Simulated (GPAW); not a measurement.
PtCl2:

```
CELL_PARAMETERS angstrom
0.00000 3.12777 3.12777
3.12777 0.00000 3.12777
3.12777 3.12777 0.00000
ATOMIC_POSITIONS crystal
Pt 0.00000 0.00000 0.00000
Cl 0.25000 0.25000 0.25000
Cl 0.75000 0.75000 0.75000
```

The cell comes from a database or a generator and needn't be the stable form of this composition.

Base run:

| Item | Value |
| --- | --- |
| Program | GPAW 26.7.0 |
| Functional | PBEsol |
| Potentials or basis | PAW data sets generated in the run's folder for this functional |
| Cutoff | 600 eV |
| Basis | pw |
| k mesh | 5 × 5 × 5 |
| Occupations | gaussian, width 0.05 eV |
| Spin | collinear spin, ferromagnetic start |
| Starting moments | [0.5, 0.0, 0.0] μB |
| Hubbard terms | Pt d U = 8 eV |

Its results: band gap on the k mesh none (metal or under the smearing width); pressure -1.1 GPa; net moment 2.00 μB per cell; site moments Pt +1.37; Cl +0.19 μB.

Problem. The run is repeated on the same cell with these changes: functional from PBEsol to PBE; potentials or basis from PAW data sets generated in the run's folder for this functional to GPAW PAW data sets (gpaw-data 1.2.1). What comes out?

Solution. Band gap on the k mesh none (metal or under the smearing width); pressure 3.8 GPa; net moment 2.00 μB per cell; site moments Pt +1.39; Cl +0.18 μB.

Wall time of the runs with 3 atoms in the input: PBE+U single point, 35 s; PBEsol+U single point, 38 s. They ran on one thread of Arm Neoverse V2. The times give a sense of scale, and aren't a controlled comparison. The hosts were shared with other jobs, which can slow a run.
